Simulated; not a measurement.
Runs of the program on YCu. It takes space group Fm-3m (No. 225, cubic). Conventional cell: a = 5.756 Å, b = 5.756 Å, c = 5.756 Å, α = 90.00°, β = 90.00°, γ = 90.00°. Y (site symmetry m-3m) has 6 Cu at 2.88 Å as nearest neighbours. Cu (site symmetry m-3m) is surrounded by 6 Y at 2.88 Å. The cell was built by a generator and needn't be a form met in nature.

| task | level | k mesh | cutoff (eV) | points for each segment of the path | gap on the mesh (eV) | pressure (GPa) |
| --- | --- | --- | --- | --- | --- | --- |
| band structure | revPBE | 8 × 8 × 8 | 420 | 14 | none | 1.5 |
| band structure | RPBE | 8 × 8 × 8 | 420 | 14 | none | 2.1 |
| band structure | PBE | 6 × 6 × 6 | 420 | 14 | none | -0.1 |
| band structure | BLYP | 8 × 8 × 8 | 420 | 14 | none | 2.4 |
| band structure | LDA | 8 × 8 × 8 | 420 | 14 | none | -5.2 |
| band structure | PBEsol | 8 × 8 × 8 | 420 | 14 | none | (a) |
| single point | PBE | 8 × 8 × 8 | 420 | - | none | 0.0 |
| band structure | r2SCAN | 8 × 8 × 8 | 500 | 14 | none | (b) |
| band structure | PBE | 8 × 8 × 8 | 420 | 14 | none | 0.0 |

Alike in all rows: potentials or basis built-in PAW; no spin polarisation; cell as given; smearing fermi-dirac 0.05 eV.

Problem. Estimate the missing entries.

Solution. (a) -2.9; (b) -0.8.

Caveats: the PAW data sets come from PBE, with cores solved anew for the run's functional, which leaves a small shift of forces and pressure (some runs).

A k mesh can miss the band edges, and the runs leave out spin-orbit coupling on Y.

A gap of «none» marks a metal or a gap under the smearing width.

Run times: 9 timed runs behind this (inputs of 2 atoms) needed 0.73 to 4.3 s of wall time each (median 1.9 s), on 2 threads of Arm Neoverse V2. Of these: PBE single point, 0.73 s; PBEsol band structure, 1.8 s; BLYP band structure, 1.9 s; PBE band structure (2 runs), 1.8 to 2.1 s each; revPBE band structure, 2.5 s; r2SCAN band structure, 4.3 s. Each time covers all that its run computed. The hosts were shared with other jobs. The program was a development build.
